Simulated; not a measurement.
Theory: DFT PBE, scalar-relativistic, plane waves, PAW. All cells share a 420 eV cutoff and Γ-centred k meshes spaced about 0.3 Å⁻¹ or finer (0.25 for metals, 2π included). No spin polarisation.

All energies are static (0 K, no zero-point motion).

Two relaxed structures of Hf₃H:

1. Space group P-3m1 (No. 164), trigonal, a = 3.215 Å, c = 15.811 Å. Hf on its first site has 1 H at 2.03 Å, 9 Hf at 3.10–3.21 Å and 3 Hf at 3.41 Å; Hf on its second site has 3 H at 2.03 Å, 9 Hf at 3.14–3.21 Å and 3 Hf at 3.41 Å; Hf on its third site is surrounded by 12 Hf at 3.14–3.21 Å and 1 H at 3.36 Å; H is surrounded by 4 Hf at 2.03 Å, 6 H at 3.21 Å and 1 Hf at 3.36 Å.

2. Space group P-3m1 (No. 164), trigonal, a = 3.212 Å, c = 15.701 Å. Hf on its first site has 4 H at 2.07–2.09 Å, 9 Hf at 3.15–3.21 Å and 3 Hf at 3.53 Å; Hf on its second site is surrounded by 12 Hf at 3.13–3.21 Å; around Hf on its third site lie 12 Hf at 3.14–3.21 Å and 1 H at 3.46 Å; H has 4 Hf at 2.07–2.09 Å, 3 H at 2.20 Å, 6 H at 3.21 Å and 1 Hf at 3.46 Å.

Task: Which form is favoured at zero pressure, and by what margin per atom?

Result: Cell 2 is lower, by 35 meV/atom. Cell 1 has space group P-3m1 (No. 164), 17.7 Å³/atom and no gap on its mesh; cell 2 has space group P-3m1 (No. 164), 17.5 Å³/atom and no gap. Both come from trial cells of a structure search.

Spin–orbit coupling, which can matter for Hf, is left out. With hydrogen, zero-point motion can shift such differences by 10 meV/atom or more. With atoms moved at random, cell 2 came back. Cell 1 had no clear such test and can be a saddle point.

Wall time of the runs, where recorded: PBE cell relaxation (2 runs, 8 atoms), 3.2 to 3.5 min each on one thread; PBE phonon run, 9.4 min on 3 threads. They ran on Intel Xeon at 2.7 GHz. Launch command of the longest: `dft run input.yaml --threads 3 --pin off --max-ram 7680MiB --backend cpu --events-out ev --progress --plain --runs-dir out`. The times give a sense of scale, and aren't a controlled comparison. The hosts were shared, so the times are rough. The program was a development build.
